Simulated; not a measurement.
Level of theory: DFT PBE, scalar-relativistic, plane waves, PAW. Settings: cutoff 420 eV, Γ-centred meshes spaced at most about 0.3 Å⁻¹, and about 0.25 Å⁻¹ or finer for metals (2π included), Gaussian smearing. Spin is collinear.

These are static total energies at zero pressure.

Two relaxed structures of CaCrC4N4:

1. (parallel moments up to 2.8 μB)

```xyz
10
Lattice="4.8072 -5.4671 0.0000 4.8072 5.4671 0.0000 0.0000 0.0000 3.8344" Properties=species:S:1:pos:R:3 pbc="T T T"
Ca    4.8072    0.0000    2.5150
Cr    0.0000    0.0000    3.7793
C     4.8072   -3.4619    3.3637
C     7.5993    0.0000    0.3500
C     2.0150    0.0000    0.3500
C     4.8072    3.4619    3.3637
N     4.8072   -2.3439    3.0203
N     6.4691    0.0000    0.6687
N     3.1452    0.0000    0.6687
N     4.8072    2.3439    3.0203
```

2. (parallel moments up to 2.8 μB)

```xyz
10
Lattice="6.5492 0.0000 0.0000 0.0000 6.5492 0.0000 0.0000 0.0000 6.5492" Properties=species:S:1:pos:R:3 pbc="T T T"
Ca    0.0000    0.0000    0.0000
Cr    3.2746    3.2746    3.2746
C     1.4438    1.4438    1.4438
C     1.4438    5.1054    5.1054
C     5.1054    1.4438    5.1054
C     5.1054    5.1054    1.4438
N     2.1211    2.1211    2.1211
N     2.1211    4.4281    4.4281
N     4.4281    2.1211    4.4281
N     4.4281    4.4281    2.1211
```

**Question.** Which is lower in energy, and by how much?

**Answer.** Cell 1 is lower, by 218 meV/atom. Cell 1 has space group Cmm2 (No. 35), 20.2 Å³/atom and a gap of 1.11 eV on its mesh; cell 2 has space group P-43m (No. 215), 28.1 Å³/atom and no gap. The shortest distance is 1.17 Å (C–N) in cell 1 and 1.17 Å (C–N) in cell 2. The denser one is the lower, and pressure would at first widen the difference. In cell 1, Ca has 6 N at 2.40–2.59 Å; around Cr lie 4 C at 2.05–2.06 Å; C on its first site has 1 N at 1.17 Å and 1 Cr at 2.05 Å; N on its first site has 1 C at 1.17 Å and 1 Ca at 2.40 Å; 2 more sites not described. In cell 2, Ca is surrounded by 4 C at 2.50 Å; Cr is surrounded by 4 N at 2.00 Å; around C lie 1 N at 1.17 Å and 1 Ca at 2.50 Å; around N lie 1 C at 1.17 Å and 1 Cr at 2.00 Å. Origin: cell 1, invented, then shaken at random and relaxed again; cell 2, invented.

Kohn–Sham gaps at this level usually fall short of measured ones. In such compounds of Cr a zero gap at this level may well be an artefact, since no Hubbard U is applied. The magnetic state reached may not be the lowest. Cells relaxed within their symmetry can be saddle points. Some structure types and database cells were kept out of the candidates from the start, so a known form may be missing.
